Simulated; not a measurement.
Input, command and steps of a relaxation.

```yaml
crystal:
  lattice:
    - [6.9354612, 0.0, 0.0]
    - [0.0, 6.9354612, 0.0]
    - [0.0, 0.0, 6.9354612]
  atoms:
    - { symbol: Zr, position: [0.4971068327, 0.9973411206, 0.9993319513] }
    - { symbol: Zr, position: [0.0048981188, 0.5001242503, 0.9994605701] }
    - { symbol: Zr, position: [0.9964076584, 0.9983865243, 0.5000057213] }
    - { symbol: Zr, position: [0.5003407305, 0.0008504846, 0.4926818553] }
    - { symbol: Zr, position: [0.7441223133, 0.2502929217, 0.2539255807] }
    - { symbol: Zr, position: [0.2508219109, 0.2454973084, 0.7480814132] }
    - { symbol: Zr, position: [0.7503498443, 0.25400434, 0.74128733] }
    - { symbol: Zr, position: [0.7455188213, 0.7550599304, 0.7498100982] }
    - { symbol: Ta, position: [0.0007203234, 0.9949912274, 0.000428798] }
    - { symbol: Ta, position: [0.2498260494, 0.2483360538, 0.2493751132] }
    - { symbol: Ta, position: [0.4988605481, 0.5004310472, 0.0003354895] }
    - { symbol: Ta, position: [0.9979876136, 0.4991602718, 0.499937072] }
    - { symbol: Ta, position: [0.2489611602, 0.7474708172, 0.2504019233] }
    - { symbol: Ta, position: [0.5031529706, 0.5004007066, 0.4988551012] }
    - { symbol: Ta, position: [0.7547848307, 0.7563720724, 0.2552273096] }
    - { symbol: Ta, position: [0.2478531538, 0.7436739854, 0.7505253854] }
  symmetry: { detect: false }
basis:
  ecutwfc: 420
kpoints:
  mp_grid: { grid: [2, 2, 2], shift: [0.5, 0.5, 0.5] }
hamiltonian:
  xc: pbe
scf:
  occupations: { method: gaussian, width: 0.1 }
  lower_state_search: "off"
output:
  forces: true
  stress: true
  eigenvalues: true
relax:
  adjacent_minimum: "off"
  f_tol: 0.04
  max_steps: 50
  cell: { stress_tol: 0.3 }
```

```bash
dft run input.yaml --threads 4 --pin off --max-ram 9216MiB --backend cpu --events-out ev --progress --plain --runs-dir out
```

These are results of DFT PBE, scalar-relativistic, plane waves, PAW, not measurements.

Of 16 frames 10 are shown, positions in Å and forces in eV/Å; the SCF threshold varies from step to step. Steps run on the plane waves of an earlier cell, with a Pulay correction in the pressure. The basis is chosen afresh for the last frame, the zero of the energies, and at times for earlier ones too; energy and pressure can step there, also at an unchanged geometry. Where two frames share a geometry here, they differ by under 2 meV/atom and 0.3 GPa. The mark taken_back stands on steps that the optimiser undid.

```xyz
16
Lattice="6.9355 0.0000 0.0000 0.0000 6.9355 0.0000 0.0000 0.0000 6.9355" Properties=species:S:1:pos:R:3:forces:R:3 pbc="T T T" step=1 free_energy_over_end_meV_per_atom=78.76 pressure_GPa=-4.11
Zr    3.4477    6.9170    6.9308   -0.2674   -0.2665    0.4697
Zr    0.0340    3.4686    6.9317    0.3049    0.3461    0.3595
Zr    6.9105    6.9243    3.4678    0.5122   -0.2890   -0.2396
Zr    3.4701    0.0059    3.4170   -0.5952   -0.4311   -0.3096
Zr    5.1608    1.7359    1.7611   -0.0054    0.2782   -0.0870
Zr    1.7396    1.7026    5.1883    0.0038    0.2698    0.0195
Zr    5.2040    1.7616    5.1412   -0.0191    0.3762    0.1071
Zr    5.1705    5.2367    5.2003   -0.0148   -0.4689    0.0429
Ta    0.0050    6.9007    0.0030    0.5532   -0.5092    0.5757
Ta    1.7327    1.7223    1.7295    0.1448    0.5839   -0.1278
Ta    3.4598    3.4707    0.0023   -0.7142    0.5362    0.4122
Ta    6.9215    3.4619    3.4673    0.4968    0.5964   -0.5281
Ta    1.7267    5.1841    1.7367   -0.1577   -0.5054    0.0506
Ta    3.4896    3.4705    3.4598   -0.4688    0.5603   -0.4041
Ta    5.2348    5.2458    1.7701    0.0368   -0.6136   -0.2499
Ta    1.7190    5.1577    5.2052    0.1899   -0.4634   -0.0911
16
Lattice="6.9043 0.0052 -0.0103 0.0052 6.8874 -0.0064 -0.0103 -0.0064 6.8684" Properties=species:S:1:pos:R:3:forces:R:3 pbc="T T T" step=3 free_energy_over_end_meV_per_atom=18.91 pressure_GPa=-0.30
Zr    3.3637    6.8107    6.9509   -0.0757   -0.1481    0.0593
Zr    0.0486    3.4931    6.9065    0.0448    0.1549    0.1637
Zr    6.9858    6.8179    3.3490    0.0157   -0.1798   -0.1966
Zr    3.3478   -0.0801    3.3203    0.0741   -0.1134   -0.0275
Zr    5.1305    1.7613    1.7376   -0.0007   -0.1419    0.1300
Zr    1.7315    1.7341    5.1405    0.0010   -0.0199   -0.0060
Zr    5.1739    1.8091    5.0928    0.0417   -0.0772    0.1030
Zr    5.1505    5.1012    5.1522   -0.0205   -0.2117    0.0071
Ta    0.1097    6.7776    0.0935    0.0547    0.0122    0.0702
Ta    1.7452    1.8229    1.6978    0.0347    0.3206    0.0260
Ta    3.3620    3.5307    0.0487   -0.1124    0.3266    0.2402
Ta    6.9627    3.5366    3.3417    0.2557    0.3569   -0.1933
Ta    1.6978    5.0624    1.7088   -0.0251   -0.4943    0.0526
Ta    3.3924    3.5556    3.3516   -0.3789    0.5219   -0.3068
Ta    5.2093    5.1247    1.7002    0.0274   -0.1093   -0.0258
Ta    1.7302    5.0674    5.1444    0.0635   -0.1976   -0.0962
16
Lattice="7.0810 0.0242 -0.0316 0.0242 6.8331 -0.0049 -0.0316 -0.0049 6.8819" Properties=species:S:1:pos:R:3:forces:R:3 pbc="T T T" step=4 free_energy_over_end_meV_per_atom=24.71 pressure_GPa=-0.10 taken_back
Zr    3.3886    6.7195    6.9932    0.1263    0.1987   -0.1863
Zr    0.0201    3.4869    6.9543   -0.1054   -0.4729   -0.5028
Zr    7.2003    6.7121    3.2406   -0.1384    0.3986    0.1296
Zr    3.4360   -0.1220    3.3114    0.1231    0.3050    0.0134
Zr    5.2412    1.7235    1.8056    0.1055    0.0646    0.0764
Zr    1.7767    1.7333    5.1334   -0.0469    0.0492    0.0463
Zr    5.2992    1.8120    5.0956   -0.0055   -0.2076    0.0837
Zr    5.2834    4.9862    5.1570    0.0929    0.2258   -0.0418
Ta    0.1773    6.7216    0.1319   -0.2173    0.2845   -0.2690
Ta    1.8204    1.9270    1.7172   -0.0501   -0.8965    0.1577
Ta    3.4469    3.5801    0.1022    0.3166   -0.5388   -0.5383
Ta    7.2025    3.6174    3.2896   -0.4137   -0.7489    0.4522
Ta    1.7217    4.9547    1.6797    0.1943    1.2564   -0.1276
Ta    3.4130    3.6714    3.2898    0.4159   -0.7076    0.5078
Ta    5.3552    5.0786    1.6479   -0.1562    0.5320    0.0664
Ta    1.7718    4.9982    5.1382   -0.2411    0.2576    0.1324
16
Lattice="7.0468 0.0224 -0.0392 0.0224 6.8728 0.0036 -0.0392 0.0036 6.7991" Properties=species:S:1:pos:R:3:forces:R:3 pbc="T T T" step=6 free_energy_over_end_meV_per_atom=10.78 pressure_GPa=0.36
Zr    3.3876    6.7818    6.8533    0.0542    0.1066   -0.0675
Zr    0.0137    3.4701    6.8822   -0.0005   -0.2840   -0.1865
Zr    7.1143    6.7626    3.1990    0.0208    0.1975    0.2102
Zr    3.4636   -0.1140    3.2873   -0.0412    0.1832    0.1090
Zr    5.2194    1.7408    1.8477    0.0487    0.3078   -0.0225
Zr    1.7645    1.7554    5.0657    0.0429    0.1582   -0.0619
Zr    5.2661    1.8042    5.0489   -0.0397   -0.0568    0.0370
Zr    5.2830    4.9715    5.0948    0.0192    0.1269   -0.0272
Ta    0.1345    6.8120    0.1034   -0.1409    0.0390   -0.0630
Ta    1.8208    1.8798    1.7238   -0.0799   -0.2843    0.0273
Ta    3.4447    3.5869    0.0976    0.0452   -0.2780   -0.2265
Ta    7.1602    3.6195    3.2373   -0.2188   -0.3542    0.1798
Ta    1.7267    5.0553    1.6406    0.0892    0.4744   -0.1567
Ta    3.3805    3.6974    3.2655    0.2640   -0.4590    0.2031
Ta    5.3090    5.1547    1.6111   -0.0618    0.0723   -0.0159
Ta    1.7152    5.0326    5.0830   -0.0013    0.0505    0.0613
16
Lattice="6.9931 -0.0180 -0.0585 -0.0180 6.9795 0.0337 -0.0585 0.0337 6.7218" Properties=species:S:1:pos:R:3:forces:R:3 pbc="T T T" step=8 free_energy_over_end_meV_per_atom=7.34 pressure_GPa=0.49
Zr    3.3469    6.9647    6.7271    0.0567   -0.1832    0.0451
Zr    0.0072    3.4340    6.8268    0.1107   -0.1500    0.1647
Zr    6.9617    6.8377    3.2468    0.1710   -0.0003    0.0128
Zr    3.4634   -0.0784    3.2644   -0.1848   -0.2795    0.0673
Zr    5.1643    1.8572    1.9290    0.1810   -0.0784   -0.3189
Zr    1.7693    1.8688    4.9442    0.0214    0.1671   -0.1811
Zr    5.1604    1.7771    5.0177    0.1181    0.2536   -0.0312
Zr    5.2561    4.9181    5.0973   -0.2906    0.3660   -0.2618
Ta    0.0072    6.9526    0.0962    0.0579   -0.0183    0.2989
Ta    1.7416    1.8290    1.7467   -0.0737   -0.0255   -0.0157
Ta    3.3749    3.5548    0.1150   -0.0468   -0.0076    0.0002
Ta    7.0594    3.6516    3.1860    0.0684    0.1164    0.0042
Ta    1.7038    5.2432    1.5625   -0.1428   -0.0588   -0.0186
Ta    3.3508    3.7735    3.1907   -0.0207   -0.0503    0.1576
Ta    5.2096    5.2263    1.5407    0.0256   -0.1755    0.0922
Ta    1.6810    5.0782    5.0494   -0.0513    0.1240   -0.0156
16
Lattice="7.0021 0.0047 -0.0411 0.0047 6.9405 0.0084 -0.0411 0.0084 6.7675" Properties=species:S:1:pos:R:3:forces:R:3 pbc="T T T" step=9 free_energy_over_end_meV_per_atom=3.62 pressure_GPa=0.00
Zr    3.3811    6.8728    6.7888    0.0253   -0.0320   -0.0488
Zr    0.0257    3.4358    6.8512    0.0342   -0.1094    0.0219
Zr    7.0352    6.8219    3.2439    0.0227    0.0090   -0.0169
Zr    3.4435   -0.1022    3.2849   -0.0207    0.0117    0.0343
Zr    5.1959    1.8100    1.8768    0.0583    0.0050    0.0440
Zr    1.7788    1.8239    4.9979    0.1485    0.1196   -0.0668
Zr    5.2130    1.8042    5.0364   -0.0358    0.0113   -0.0241
Zr    5.2458    4.9829    5.0892   -0.0225   -0.0437    0.0242
Ta    0.0617    6.8945    0.1060   -0.0804    0.0798    0.0977
Ta    1.7715    1.8405    1.7335   -0.0891   -0.0514    0.0675
Ta    3.4004    3.5673    0.0960   -0.0008    0.0222   -0.0285
Ta    7.0882    3.6372    3.2234   -0.0419    0.0609    0.0022
Ta    1.7151    5.1603    1.5961    0.0290    0.0087   -0.0515
Ta    3.3687    3.7165    3.2348    0.0355    0.0212   -0.0048
Ta    5.2489    5.1885    1.5861   -0.0685   -0.0492   -0.0528
Ta    1.6990    5.0621    5.0720    0.0063   -0.0636    0.0022
16
Lattice="7.0109 0.0098 -0.0449 0.0098 6.9679 -0.0085 -0.0449 -0.0085 6.7484" Properties=species:S:1:pos:R:3:forces:R:3 pbc="T T T" step=11 free_energy_over_end_meV_per_atom=0.89 pressure_GPa=-0.04
Zr    3.4028    6.8928    6.7247    0.0492   -0.0341   -0.0309
Zr    0.0454    3.3682    6.8218   -0.0182   -0.0726    0.0028
Zr    7.0487    6.8387    3.2363    0.0219    0.0082    0.0001
Zr    3.4420   -0.1182    3.2857   -0.0140   -0.0008    0.0218
Zr    5.2199    1.8195    1.8881    0.0456    0.0236    0.0044
Zr    1.8237    1.8650    4.9355    0.0460    0.0417   -0.0389
Zr    5.2087    1.8121    5.0097   -0.0323    0.0184   -0.0068
Zr    5.2555    4.9785    5.0824   -0.0052    0.0184    0.0329
Ta    0.0262    6.9524    0.1238   -0.0573    0.0542    0.0119
Ta    1.7518    1.8229    1.7579   -0.0627   -0.0027    0.0324
Ta    3.3984    3.5583    0.0819   -0.0153    0.0060    0.0063
Ta    7.0890    3.6805    3.1990   -0.0254   -0.0129    0.0083
Ta    1.7161    5.1954    1.5462    0.0682   -0.0066   -0.0091
Ta    3.3837    3.7506    3.1959    0.0386   -0.0065   -0.0091
Ta    5.2423    5.1949    1.5361   -0.0389   -0.0349   -0.0471
Ta    1.7052    5.0566    5.0572   -0.0003    0.0007    0.0209
16
Lattice="7.0109 0.0064 -0.0397 0.0064 6.9761 -0.0314 -0.0397 -0.0314 6.7463" Properties=species:S:1:pos:R:3:forces:R:3 pbc="T T T" step=13 free_energy_over_end_meV_per_atom=0.22 pressure_GPa=-0.06
Zr    3.4226    6.8873    6.6889    0.0089   -0.0311    0.0105
Zr    0.0470    3.3121    6.8052    0.0351   -0.0138    0.0062
Zr    7.0510    6.8287    3.2325    0.0290   -0.0135   -0.0325
Zr    3.4442   -0.1375    3.2934   -0.0114   -0.0025    0.0006
Zr    5.2328    1.8132    1.8967    0.0357   -0.0043    0.0042
Zr    1.8376    1.8726    4.9041   -0.0525   -0.0287    0.0024
Zr    5.1966    1.8059    4.9983    0.0050    0.0163    0.0000
Zr    5.2591    4.9699    5.0838   -0.0130    0.0213    0.0305
Ta    0.0018    6.9784    0.1127    0.0096   -0.0136    0.0040
Ta    1.7419    1.8113    1.7665   -0.0493   -0.0015    0.0426
Ta    3.3920    3.5445    0.0711   -0.0100   -0.0023    0.0170
Ta    7.0823    3.6786    3.1970    0.0163    0.0240   -0.0346
Ta    1.7233    5.1982    1.5169    0.0074   -0.0114   -0.0304
Ta    3.3968    3.7495    3.1799   -0.0109    0.0406   -0.0334
Ta    5.2318    5.1829    1.5014    0.0018    0.0008    0.0126
Ta    1.7087    5.0362    5.0527   -0.0017    0.0198    0.0004
16
Lattice="6.9927 -0.0061 -0.0284 -0.0061 6.9948 -0.0556 -0.0284 -0.0556 6.7482" Properties=species:S:1:pos:R:3:forces:R:3 pbc="T T T" step=14 free_energy_over_end_meV_per_atom=0.61 pressure_GPa=0.14 taken_back
Zr    3.4422    6.8957    6.6786   -0.0136    0.0940    0.0052
Zr    0.0690    3.2794    6.7940   -0.1002    0.0439   -0.0523
Zr    7.0339    6.8016    3.2219   -0.0635    0.0378    0.0270
Zr    3.4519   -0.1484    3.2966    0.0114   -0.0193    0.0097
Zr    5.2564    1.8094    1.9147   -0.0980   -0.0623    0.0155
Zr    1.7976    1.8509    4.8733    0.0476    0.0491    0.0498
Zr    5.1781    1.8021    4.9990    0.0228   -0.0226   -0.0045
Zr    5.2284    4.9582    5.1015    0.0355    0.0128   -0.0440
Ta   -0.0210    6.9897    0.0882   -0.0188    0.0495   -0.0347
Ta    1.7029    1.7926    1.7880    0.1767    0.0287   -0.0596
Ta    3.3531    3.5098    0.0735    0.0650   -0.0089   -0.0535
Ta    7.0660    3.6974    3.1905   -0.0375   -0.0485    0.1021
Ta    1.7352    5.2062    1.4758   -0.0906    0.0295    0.0496
Ta    3.3842    3.7461    3.1619    0.0533   -0.0383    0.0434
Ta    5.2046    5.1781    1.4800    0.0258   -0.0355   -0.0847
Ta    1.7198    5.0379    5.0517   -0.0157   -0.1099    0.0310
16
Lattice="7.0091 -0.0019 -0.0326 -0.0019 6.9808 -0.0486 -0.0326 -0.0486 6.7452" Properties=species:S:1:pos:R:3:forces:R:3 pbc="T T T" step=16 free_energy_over_end_meV_per_atom=0.00 pressure_GPa=0.02
Zr    3.4338    6.8809    6.6786   -0.0127    0.0203    0.0128
Zr    0.0527    3.2840    6.7946   -0.0001   -0.0017   -0.0123
Zr    7.0496    6.8083    3.2199   -0.0014   -0.0096    0.0049
Zr    3.4474   -0.1512    3.2972    0.0047   -0.0009    0.0004
Zr    5.2453    1.7991    1.9072   -0.0094    0.0159    0.0041
Zr    1.8228    1.8582    4.8905   -0.0196    0.0068   -0.0043
Zr    5.1933    1.7974    4.9943    0.0076   -0.0021   -0.0043
Zr    5.2522    4.9624    5.0890   -0.0057    0.0104   -0.0043
Ta   -0.0107    6.9862    0.0945    0.0064   -0.0127   -0.0092
Ta    1.7306    1.8039    1.7776    0.0159    0.0001    0.0077
Ta    3.3814    3.5257    0.0678    0.0035   -0.0279    0.0043
Ta    7.0778    3.6781    3.1940    0.0079   -0.0138   -0.0031
Ta    1.7236    5.1953    1.4905    0.0076    0.0043    0.0010
Ta    3.3980    3.7478    3.1659   -0.0046   -0.0209    0.0251
Ta    5.2261    5.1726    1.4816   -0.0025    0.0261   -0.0103
Ta    1.7127    5.0214    5.0508    0.0025    0.0055   -0.0124
```

It took 83 s on 4 threads of AMD EPYC 7R43 64-Core Processor (Zen 3), with other jobs on the host, peak memory 1.1 GiB.

The k mesh is coarse. Spin–orbit coupling is left out, which can shift energies with elements as heavy as these.